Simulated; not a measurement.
Method: DFT PBE, scalar-relativistic, plane waves, PAW. Settings: cutoff 420 eV, Γ-centred meshes spaced at most about 0.3 Å⁻¹, and about 0.25 Å⁻¹ or finer for metals (2π included), Gaussian smearing. No spin polarisation.

Temperature and zero-point effects are left out.

Question: Order these relaxed structures of Cs3TlN2 by energy, lowest first, with the energy over the lowest of them.
A. Space group P6/mmm (No. 191), hexagonal, a = 9.312 Å, c = 6.919 Å. Around Cs lie 4 Cs at 4.66 Å and 2 Tl at 4.66 Å; Tl has 2 N at 2.90 Å, 2 N at 4.02 Å and 6 Cs at 4.66 Å; N is surrounded by 1 N at 1.12 Å and 1 Tl at 2.90 Å.
B. Space group C2/m (No. 12), monoclinic, a = 8.348 Å, b = 12.577 Å, c = 6.819 Å, β = 127.2°. Cs on a site of symmetry -1 is surrounded by 2 N at 3.59 Å, 2 N at 4.04 Å, 2 Tl at 4.16 Å and 4 Cs at 4.16–4.17 Å; Cs on a site of symmetry 2/m is surrounded by 4 N at 3.38–3.54 Å, 4 Cs at 4.16 Å and 2 Tl at 4.17 Å; Tl is surrounded by 2 N at 2.86 Å, 2 N at 4.02 Å and 6 Cs at 4.16–4.17 Å; N is surrounded by 1 N at 1.17 Å, 1 Tl at 2.86 Å, 4 Cs at 3.38–3.59 Å, 1 Tl at 4.02 Å and 2 Cs at 4.04 Å.
C. Space group R-3m (No. 166), trigonal, a = 10.968 Å, c = 13.541 Å. Cs has 2 Tl at 3.89 Å; around Tl lie 6 Cs at 3.89 Å; around N lies 1 N at 1.11 Å.

Answer: C (0 meV/atom), B (15 meV/atom), A (123 meV/atom). Counting N atoms around Cs and Tl (those within 1.25 times the shortest such distance or 1.15 times the sum of covalent radii; a plus sign parts nearer from farther groups; the shortest distance is added where it is long for a bond; a slash parts the counts of unlike sites): C has Cs 8 from 5.1 Å, Tl 16 from 6.2 Å; B has Cs 2+2/4, Tl 2 from 2.9 Å; A has Cs 4+4 from 5.5 Å, Tl 2 from 2.9 Å. C holds N–N pairs as short as in free N₂ molecules (shortest 1.11 Å); B holds N–N pairs (shortest 1.17 Å); A holds N–N pairs as short as in free N₂ molecules (shortest 1.12 Å). All come from invented guesses. Even the lowest of the cells shown lies +0.06 eV/atom against the elements.

For metals, differences of a few meV/atom aren't resolved. Spin–orbit coupling, which can matter for Tl, is left out. Cells relaxed within their symmetry can be saddle points. Some structure types and database cells were kept out of the candidates from the start, so a known form may be missing.
